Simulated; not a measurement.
Space group Fm-3m (No. 225). a = 6.445 Å, b = 6.445 Å, c = 6.445 Å, α = 90.00°, β = 90.00°, γ = 90.00°
```
atom  site  symmetry       x       y       z
  Sb    8c      -43m  0.2500  0.7500  0.7500
  Os    4a      m-3m  0.0000  0.0000  0.0000
```

Equation of state of this Sb2Os structure (not necessarily the ground state), with shape and atoms relaxed at each volume where symmetry leaves them free. It has no gap at any of these volumes. The calculation used DFT PBE, scalar-relativistic, plane waves, PAW.

Settings: cutoff 420 eV, Γ-centred mesh 10×10×10 on the computed 3-atom cell, Gaussian smearing of 0.10 eV; no spin polarisation.

| V (Å³/atom) | E − E(largest V) (meV/atom) | P (GPa) |
| --- | --- | --- |
| 19.629 | 88.66 | 22.15 |
| 20.298 | 11.62 | 15.04 |
| 20.967 | -38.40 | 9.14 |
| 21.636 | -65.92 | 4.19 |
| 22.306 | -74.34 | 0.00 |
| 22.975 | -66.68 | -3.53 |
| 23.644 | -45.51 | -6.48 |
| 24.536 | 0.00 | -9.64 |

Q: Fit a third-order Birch–Murnaghan equation, E = E0 + (9V0B0/16)·[(x − 1)³B0' + (x − 1)²(6 − 4x)] with x = (V0/V)^(2/3), to E(V).

A: V0 = 22.30 Å³/atom, B0 = 128 GPa, B0' = 4.7.

Spin-orbit coupling is left out, which matters for the bands of heavy elements.

The cell was found from a structure generator's guess, not taken from experiment.

Run times: of two of the runs behind this (PBE cell relaxation; inputs of 3 atoms), the shorter needed 7.4 s of wall time and the longer 19 s, on one thread of Arm Neoverse V2. Launch command: `dft run input.yaml --threads 1 --pin off --max-ram 2560MiB --backend cpu --events-out ev --progress --plain --runs-dir out`. The hosts were shared, so the times are rough. The program was a development build.
